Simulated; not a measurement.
**AgI, settings compared**

The input file (plane waves):

```yaml
crystal:
  lattice:
    - [0.0, 3.116357, 3.116357]
    - [3.116357, 0.0, 3.116357]
    - [3.116357, 3.116357, 0.0]
  atoms:
    - { symbol: Ag, position: [0.5, 0.5, 0.5] }
    - { symbol: I, position: [0.0, 0.0, 0.0] }
  symmetry: { tolerance: 0.0003 }
kpoints:
  mp_grid: { grid: [5, 5, 5], shift: [0, 0, 0] }
magnetization:
  spin_polarized: false
scf:
  occupations: { method: fermi_dirac, width: 0.0627 }
hamiltonian:
  pseudopotentials: { kind: paw }
  xc: pbesol
basis:
  ecutwfc: 420
output:
  forces: true
  stress: true
  eigenvalues: true
relax:
  max_steps: 40
  cell: {}
```

Run with:

```bash
dft run input.yaml --threads 1 --pin off --max-ram 2560MiB --backend cpu --events-out ev --progress --plain --runs-dir out
```

Origin of the cell: a known structure type with other elements, at an estimated volume, so it need not be a known compound.

Output of this run (shortened):

```
SCF iter   1: F=—  HF=-14954.715092 eV  Δρ=4.85e-3  dr2=1.46e-2
SCF iter   2: F=—  HF=-14954.710579 eV  Δρ=1.98e-3  dr2=1.67e-3
SCF iter   3: F=—  HF=-14954.710184 eV  Δρ=6.93e-4  dr2=2.10e-4
SCF iter   4: F=—  HF=-14954.710171 eV  Δρ=2.97e-4  dr2=2.60e-5
SCF iter   5: F=—  HF=-14954.710185 eV  Δρ=3.13e-5  dr2=3.38e-7
SCF iter   6: F=-14954.710186 eV  HF=-14954.710186 eV  Δρ=4.43e-6  dr2=9.21e-9
relax step   1: F+E_penalty+E_count = -14954.710186 eV  Δ(F+E_penalty+E_count) = +0.000e0 eV  max|allowed force component| = 0.0 eV/Å  Δτ_max = 0.0000 Å  P = -4.003 GPa  Ω = 60.530 Å³  (6 SCF […]
relax step   2: F+E_penalty+E_count = -14954.807121 eV  Δ(F+E_penalty+E_count) = -9.694e-2 eV  max|allowed force component| = 0.0 eV/Å  Δτ_max = 0.0000 Å  P = -0.012 GPa  Ω = 53.809 Å³  energ […]
relax step   3: F+E_penalty+E_count = -14954.805791 eV  Δ(F+E_penalty+E_count) = +1.330e-3 eV  max|allowed force component| = 0.0 eV/Å  Δτ_max = 0.0000 Å  P = -0.011 GPa  Ω = 53.809 Å³  stress off target by 1.11e-2 GPa […]
SCF 3 converged in 6 iterations: F = -14954.805791 eV  dr2 = 2.73e-12
basis re-selected at this cell: Δ(F+E_penalty+E_count) = +1.330e-3 eV, ΔP = +0.001 GPa vs the last step (what re-selecting the basis moved, of the pressure what is left beyond the Pulay corre […]
SCF converged after 6 iterations
Free energy (F): -14954.805791 eV
Harris-Foulkes:  -14954.805791 eV  (|F-HF|=1.82e-12)
Internal energy: -14954.805627 eV  (E = F + TS)
E sigma→0 (E₀):  -14954.805709 eV
Entropy (-TS):   -0.000163 eV (-0.082 meV/atom)
Fermi energy:    10.614289 eV
--- Per-component energies (eV) ---
  E_band       = -664.317113
  E_kinetic    = 717.706597
  E_local      = -4535.742405  (includes V_loc(G=0)·N_el)
  E_nonlocal   = -3.258110
  E_hartree    = 2175.161891
  E_xc         = -309.483039
  E_vxc        = -360.988130  (∫ρ·V_xc dr)
  E_paw        = -8573.857812  (= ΣΔE_a)
  E_vpaw       = -832.359179  (= ΣTr[D̂ρ^β])
  E_aug_tail   = 0.000346  (compensation charges beyond the density's cutoff)
  E_ewald      = -4426.067977
  E_core_change = 0.734881  (= ΣΔE_core)
  E_smearing   = -0.000163  (= −TS)
  Σ components = -14954.805791   (vs F -14954.805791, Δ=0.00e0)
--- Forces (eV/Å), atoms counted from 1 ---
  atom   1  Ag     0.000000    -0.000000     0.000000
  atom   2  I     -0.000000     0.000000    -0.000000
  max |Σ_I F_I| component: 0.0 eV/Å
--- Stress (GPa, compression-positive) ---
       -0.011065       0.000000       0.000000
        0.000000      -0.011065       0.000000
       -0.000000      -0.000000      -0.011065
  P = ⅓ Tr σ = -0.0111 GPa (-0.111 kbar)
--- Relaxed structure (2 steps of the walk, 2 accepted, 1 SCFs on fresh bases) ---
  F+E_penalty+E_count = -14954.805791 eV   max|allowed force component| = 0.0 eV/Å   (the final SCF, on the basis selected at the relaxed cell)
  cell:  # Å, volume = 53.8090 Å³
    - [0.0, 2.996460, 2.996460]
    - [2.996460, 0.0, 2.996460]
    - [2.996460, 2.996460, 0.0]
  atoms:
    - { symbol: Ag, position: [0.5, 0.5, 0.5] }
    - { symbol: I, position: [0.0, 0.0, 0.0] }
```

The same input was run again with these changes:

1. `hamiltonian.hubbard` default → { sites: [{ species: Ag, l: d, u_eff: 1.0 }], double_counting: fll }
2. `hamiltonian.xc` pbesol → rpbe; `scf.mixing.preconditioner` default → ldos
3. `basis.ecutwfc` 420 → "800 eV"
4. `magnetization` { spin_polarized: false } → { spin_polarized: true, initial_magnetization: 1 }; `scf.max_iter` default → 60; typed moments: none

```json
{"run": "base", "end": "converged", "SCF iterations": "18", "volume (Å³/atom)": "26.90", "max force component (eV/Å)": "0.000", "moment (μB)": "–", "ΔE(σ→0) (meV/atom)": "0"}
{"run": "1", "end": "converged", "SCF iterations": "19", "volume (Å³/atom)": "27.02", "max force component (eV/Å)": "0.000", "moment (μB)": "–", "ΔE(σ→0) (meV/atom)": "–"}
{"run": "2", "end": "converged", "SCF iterations": "23", "volume (Å³/atom)": "31.47", "max force component (eV/Å)": "0.000", "moment (μB)": "–", "ΔE(σ→0) (meV/atom)": "–"}
{"run": "3", "end": "converged", "SCF iterations": "16", "volume (Å³/atom)": "26.91", "max force component (eV/Å)": "0.000", "moment (μB)": "–", "ΔE(σ→0) (meV/atom)": "-1.42"}
{"run": "4", "end": "converged", "SCF iterations": "26", "volume (Å³/atom)": "26.90", "max force component (eV/Å)": "0.000", "moment (μB)": "0.00", "ΔE(σ→0) (meV/atom)": "0.00"}
```

Energies are compared only where functional, datasets, charge and starting cell are the same.

Caveats of the base run: no spin-orbit coupling, though heavy elements are present; the relaxation held the start's symmetry, so the end may be a saddle point.

Run 2: forces of this functional can be a tenth off on datasets made under PBE.
Run 4: a starting moment was lost.

The base run took 3.8 s on 1 thread of Arm Neoverse V1, on a shared host, peak memory 0.31 GiB, from the program's own first density.
